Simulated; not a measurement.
The calculation used an electronic-structure code, DFT PBE, scalar-relativistic, plane waves, PAW. Settings: cutoff 420 eV, Γ-centred meshes spaced at most about 0.3 Å⁻¹ (2π included), Gaussian smearing. No spin polarisation.

Temperature and zero-point effects are left out.

Two relaxed structures of Zn₂SeS:

A.

```cif
data_structure
_symmetry_space_group_name_H-M 'P-4m2'
_symmetry_Int_Tables_number 115
_cell_length_a 3.9503
_cell_length_b 3.9503
_cell_length_c 5.5867
_cell_angle_alpha 90.000
_cell_angle_beta 90.000
_cell_angle_gamma 90.000
_cell_volume 87.18
loop_
_atom_site_label
_atom_site_type_symbol
_atom_site_symmetry_multiplicity
_atom_site_Wyckoff_symbol
_atom_site_fract_x
_atom_site_fract_y
_atom_site_fract_z
_atom_site_occupancy
Zn1 Zn 2 g 0.50000 0.00000 0.76307 1
Se1 Se 1 d 0.00000 0.00000 0.50000 1
S1 S 1 b 0.50000 0.50000 0.00000 1
```

B.

```cif
data_structure
_symmetry_space_group_name_H-M 'R3m:H'
_symmetry_Int_Tables_number 160
_cell_length_a 3.9506
_cell_length_b 3.9506
_cell_length_c 19.3747
_cell_angle_alpha 90.000
_cell_angle_beta 90.000
_cell_angle_gamma 120.000
_cell_volume 261.87
loop_
_atom_site_label
_atom_site_type_symbol
_atom_site_symmetry_multiplicity
_atom_site_Wyckoff_symbol
_atom_site_fract_x
_atom_site_fract_y
_atom_site_fract_z
_atom_site_occupancy
Zn1 Zn 3 a 0.00000 0.00000 0.00383 1
Zn2 Zn 3 a 0.33333 0.66667 0.16303 1
Se1 Se 3 a 0.33333 0.66667 0.29112 1
S1 S 3 a 0.00000 0.00000 0.12536 1
```

Problem. Which arrangement of the elements on these sites is preferred, and by what margin?

Solution. They are level within the accuracy (2 meV/atom apart, with A the lower in these runs). The two share one framework of sites and differ in which element sits where. A has Se and S ordered on zinc blende sites, space group P-4m2 (No. 115), 21.8 Å³/atom and a gap of 1.48 eV on its mesh; B has Se and S ordered on zinc blende sites, space group R3m (No. 160), 21.8 Å³/atom and a gap of 1.35 eV. Counting S or Se atoms around Zn (for each partner element, those within 1.25 times its shortest distance or 1.15 times the sum of covalent radii, where it is the nearest in units of that sum or under 1.3), A and B both have Zn 4. Origin: A and B, each reached from a Materials Project cell. Shaken at random and relaxed again, A came back. The lowest form computed isn't among them: it has Se and S ordered on zinc blende sites, space group I-42d (No. 122), 21.8 Å³/atom and lies 4 meV/atom below the best shown. Checks on A: phonons real on a 2×2×1 q mesh, imaginary between its points (to 16i cm⁻¹, which can come from the interpolation).

Kohn–Sham gaps at this level usually fall short of measured ones.
